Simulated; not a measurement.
A plane-wave DFT run (scalar-relativistic PAW potentials unless the input names others): input and command.

```yaml
crystal:
  lattice:
    - [2.5553205024, 1.4753149799, 4.7435000367]
    - [-2.5553205024, 1.4753149799, 4.7435000367]
    - [0.0, -2.9506299599, 4.7435000367]
  atoms:
    - { symbol: W, position: [0.5749100472, 0.9250899528, 0.25] }
    - { symbol: W, position: [0.25, 0.5749100472, 0.9250899528] }
    - { symbol: W, position: [0.9250899528, 0.25, 0.5749100472] }
    - { symbol: W, position: [0.4250899528, 0.0749100472, 0.75] }
    - { symbol: W, position: [0.75, 0.4250899528, 0.0749100472] }
    - { symbol: W, position: [0.0749100472, 0.75, 0.4250899528] }
    - { symbol: "N", position: [0.0, 0.0, 0.0] }
    - { symbol: "N", position: [0.5, 0.5, 0.5] }
basis:
  ecutwfc: 420
kpoints:
  mp_grid: { grid: [12, 12, 12] }
hamiltonian:
  xc: pbe
scf:
  occupations: { method: gaussian, width: 0.1 }
  mixing: { algorithm: anderson, beta: 0.005, ndim: 1 }
  max_iter: 80
output:
  forces: true
  eigenvalues: true
  stress: true
```

```bash
dft run input.yaml --threads 1 --pin off --max-ram 2560MiB --backend cpu --events-out ev --progress --plain --runs-dir out
```

Abridged log:
```
Pseudopotentials: kind: paw
Pseudopotential: W, paw, valence charge 14, recommended cutoff 420 eV (normal)
Pseudopotential: N, paw, valence charge 5, recommended cutoff 420 eV (normal)
Functional definition: PBE
Crystal: 8 atoms, lattice volume = 107.295 Å³
Basis set: ecut = 420 eV, 2127 PW (Γ), exchange–correlation on 80×80×80 points (8 copies of the dense FFT grid, shifted against one another)
Bands: 57, of which v1, the nominal top of the filled ones, is band 47 counted from 1 (46 counted from 0)
Symmetry: 12 space group operations
Space group: R-3c (ITA 167), of the structure as read, at distance tolerance 4.8e-5 Å
k-points: 189 of 1728
Initial density: superposition of atomic densities (neutral atoms: chi_scale 0, normalization atom), corrected by the library's trained network
Initial wavefunctions: pseudopotential atomic-orbital guess
Functional: x = pbe(κ = 0.804, μ = 0.21951497), c = pbe(β = 0.06672455)
SCF iter   1: F=—  HF=-63077.228342 eV  |F-HF|=—  |Δ(HF+E_count)|=         —  Δρ=7.29e-3  dr2=3.12e-2  ethr=1.77e-3  ⟨swp⟩=4.5  Hψ=40098  notcnv=0
SCF iter   2: F=—  HF=-63077.227712 eV  |F-HF|=—  |Δ(HF+E_count)|=   6.30e-4  Δρ=7.22e-3  dr2=3.02e-2  ethr=3.31e-5  ⟨swp⟩=1.0  Hψ=12474  notcnv=0
SCF iter   3: F=—  HF=-63077.227709 eV  |F-HF|=—  |Δ(HF+E_count)|=   3.38e-6  Δρ=7.18e-3  dr2=2.99e-2  ethr=3.22e-5  ⟨swp⟩=1.0  Hψ=10195  notcnv=0
SCF iter   4: F=—  HF=-63077.227701 eV  |F-HF|=—  |Δ(HF+E_count)|=   8.17e-6  Δρ=7.15e-3  dr2=2.95e-2  ethr=3.18e-5  ⟨swp⟩=1.0  Hψ=10195  notcnv=0
SCF iter   5: F=—  HF=-63077.227692 eV  |F-HF|=—  |Δ(HF+E_count)|=   8.53e-6  Δρ=7.11e-3  dr2=2.92e-2  ethr=3.14e-5  ⟨swp⟩=1.0  Hψ=10195  notcnv=0
SCF iter   6: F=—  HF=-63077.227685 eV  |F-HF|=—  |Δ(HF+E_count)|=   6.86e-6  Δρ=7.08e-3  dr2=2.89e-2  ethr=3.11e-5  ⟨swp⟩=1.0  Hψ=10195  notcnv=0
SCF iter   7: F=—  HF=-63077.227678 eV  |F-HF|=—  |Δ(HF+E_count)|=   7.09e-6  Δρ=7.05e-3  dr2=2.86e-2  ethr=3.07e-5  ⟨swp⟩=1.0  Hψ=10195  notcnv=0
SCF iter   8: F=—  HF=-63077.227672 eV  |F-HF|=—  |Δ(HF+E_count)|=   6.49e-6  Δρ=7.01e-3  dr2=2.83e-2  ethr=3.04e-5  ⟨swp⟩=1.0  Hψ=10195  notcnv=0
   ...
SCF iter  73: F=—  HF=-63077.227978 eV  |F-HF|=—  |Δ(HF+E_count)|=   3.10e-6  Δρ=5.20e-3  dr2=1.48e-2  ethr=1.58e-5  ⟨swp⟩=1.0  Hψ=10195  notcnv=0
SCF iter  74: F=—  HF=-63077.227982 eV  |F-HF|=—  |Δ(HF+E_count)|=   3.81e-6  Δρ=5.18e-3  dr2=1.46e-2  ethr=1.57e-5  ⟨swp⟩=1.0  Hψ=10195  notcnv=0
SCF iter  75: F=—  HF=-63077.227986 eV  |F-HF|=—  |Δ(HF+E_count)|=   3.70e-6  Δρ=5.16e-3  dr2=1.45e-2  ethr=1.55e-5  ⟨swp⟩=1.0  Hψ=10195  notcnv=0
SCF iter  76: F=—  HF=-63077.227989 eV  |F-HF|=—  |Δ(HF+E_count)|=   3.47e-6  Δρ=5.13e-3  dr2=1.43e-2  ethr=1.54e-5  ⟨swp⟩=1.0  Hψ=10195  notcnv=0
SCF iter  77: F=—  HF=-63077.227993 eV  |F-HF|=—  |Δ(HF+E_count)|=   4.06e-6  Δρ=5.11e-3  dr2=1.42e-2  ethr=1.53e-5  ⟨swp⟩=1.0  Hψ=10195  notcnv=0
SCF iter  78: F=—  HF=-63077.228087 eV  |F-HF|=—  |Δ(HF+E_count)|=   9.35e-5  Δρ=5.09e-3  dr2=1.41e-2  ethr=1.51e-5  ⟨swp⟩=6.4  Hψ=27046  notcnv=0
SCF iter  79: F=—  HF=-63077.228096 eV  |F-HF|=—  |Δ(HF+E_count)|=   9.42e-6  Δρ=5.07e-3  dr2=1.40e-2  ethr=1.50e-5  ⟨swp⟩=1.0  Hψ=21724  notcnv=0
SCF iter  80: F=—  HF=-63077.228107 eV  |F-HF|=—  |Δ(HF+E_count)|=   1.05e-5  Δρ=5.04e-3  dr2=1.38e-2  ethr=1.48e-5  ⟨swp⟩=1.2  Hψ=22168  notcnv=0
```

Find the fault.

The fault is mixing far too weak (scf.mixing: not typed → {"algorithm": "anderson", "beta": 0.005, "ndim": 1}, the first being the value of the sound run). Setting it back cures it. The log, from which this was withheld above, says: «Error: did not converge after 80 iterations: dr2 = 1.38e-2 (threshold 1.00e-7), under the density mixer `anderson`; raise `scf.max_iter`, which need not help a stalled SCF, or adjust the mixing (`scf.mixing`) or, under a smearing, its width (`scf.occupations.width`, in either direction: another width is another result); this SCF holds its density and magnetisation to the symmetry operations that it keeps …» The run stopped without converging. A reference run on usual settings, whose relaxation ended at this geometry, converged, and the end of its own relaxation has pressure 0.01 GPa, largest force 0.004 eV/Å, no gap on the mesh.

It took 2.3 min on 1 thread of Intel(R) Xeon(R) 6975P-C (Granite Rapids) (shared host), peak memory 0.9 GiB.